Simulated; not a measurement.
LuC2, a known structure type with other elements, at an estimated volume

```
C Lu
1.0
     0.00000    3.47463    0.00000
     3.47463    0.00000    0.00000
     1.73731    1.73731   -2.96071
C Lu
2 1
Direct
  0.38800 0.38800 0.22400
  0.61200 0.61200 0.77600
  0.00000 0.00000 0.00000
```

The numbers come from plane-wave PAW DFT: r2SCAN, no spin polarisation, 500 eV, 11×11×11 Γ-centred k points, fermi-dirac occupations (width 0.1 eV). Nothing was relaxed.

Task: Which atom feels the largest force, and which way?

Result: The largest is on C1 (and as large on other atoms): 1.90 eV/Å, components (0.00, 0.00, 1.90). It makes 0° with the line to a nearest neighbour, C2 at 1.33 Å, pointing towards it.

Task: Is the cell too large or too small?

Result: The pressure is 6.8 GPa (compression positive), so with the atoms held at these fractions the cell would first expand; the forces are large, so a full relaxation may end otherwise. The principal stresses 3.3, 8.5, 8.5 GPa differ, so its shape would change too.

Task: What happens at the Fermi level?

Result: It is a metal, with about 0.6 states/eV a cell as the mean within 0.25 eV of the Fermi level, mostly C p (47 %) and Lu d (45 %).

Task: What is the formation energy?

Result: -0.29 eV an atom against the elements' usual phases (free molecules for gases, crystals otherwise, with no correction for O₂ or N₂), so it is bound against them; other compounds may still compete. Relaxing would lower it.

Origin: a known structure type with other elements, at an estimated volume, so it need not be a known compound. Caveats: atoms or cell far from equilibrium.

Cost: the run behind this (3 atoms in its input) took 37 s on one thread (processor not recorded). The program was a development build.
